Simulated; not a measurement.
Method: DFT PBE, scalar-relativistic, plane waves, PAW. Cutoff 420 eV, Γ-centred meshes of about 0.25 Å⁻¹ or finer for metals and 0.3 Å⁻¹ for insulators (2π included), Gaussian smearing. Collinear spin where magnetic atoms keep a moment.

Temperature and zero-point effects are left out.

Two relaxed structures of Mg3TiCu4:

A. (ferromagnetic moments up to 0.6 μB)

```
CELL_PARAMETERS angstrom
4.14785 0.00000 0.00000
-2.07393 3.59215 0.00000
0.00000 0.00000 9.53101
ATOMIC_POSITIONS crystal
Mg 0.66667 0.33333 0.50000
Mg 0.33333 0.66667 0.24152
Mg 0.33333 0.66667 0.75848
Ti 0.66667 0.33333 0.00000
Cu 0.00000 0.00000 0.12365
Cu 0.00000 0.00000 0.62557
Cu 0.00000 0.00000 0.37443
Cu 0.00000 0.00000 0.87635
```

B. (ferromagnetic moments up to 1.0 μB)

```
CELL_PARAMETERS angstrom
-3.13773 3.13773 3.13773
3.13773 -3.13773 3.13773
3.13773 3.13773 -3.13773
ATOMIC_POSITIONS crystal
Mg 0.00000 0.50000 0.50000
Mg 0.50000 0.00000 0.50000
Mg 0.50000 0.50000 0.00000
Ti 0.00000 0.00000 0.00000
Cu 0.50000 0.50000 0.50000
Cu 0.00000 0.00000 0.50000
Cu 0.00000 0.50000 0.00000
Cu 0.50000 0.00000 0.00000
```

Task: Which is lower in energy, and by how much?

Result: B is lower, by 167 meV/atom. A has space group P-6m2 (No. 187), 17.8 Å³/atom and no gap on its mesh; B has space group Im-3m (No. 229), 15.4 Å³/atom and no gap. Counting all near atoms (those within 1.25 times the shortest distance at each site; a plus sign parts nearer from farther groups), A has Mg 6, Ti 6+6, Cu 2+6 and B has Mg 8+6, Ti 8+6, Cu 8+6. The denser one is the lower, and pressure would at first widen the difference. Both come from trial cells of a structure search, whose lowest cell (P4/mmm, 15.5 Å³/atom) lies 62 meV/atom below the lower of the two.

The magnetic state reached may not be the lowest. Cells relaxed within their symmetry can be saddle points. Some types were kept out of the candidates beforehand, so the set may lack a known form.

Time and hardware: 3 of the runs behind this (PBE cell relaxation; inputs of 8 atoms) needed 2.3 to 16 min of wall time each, on one thread of Arm Neoverse V1. Launch command: `dft run input.yaml --threads 1 --pin off --max-ram 2560MiB --backend cpu --events-out ev --progress --plain --runs-dir out`. The hosts were shared, so the times are rough. The program was a development build.
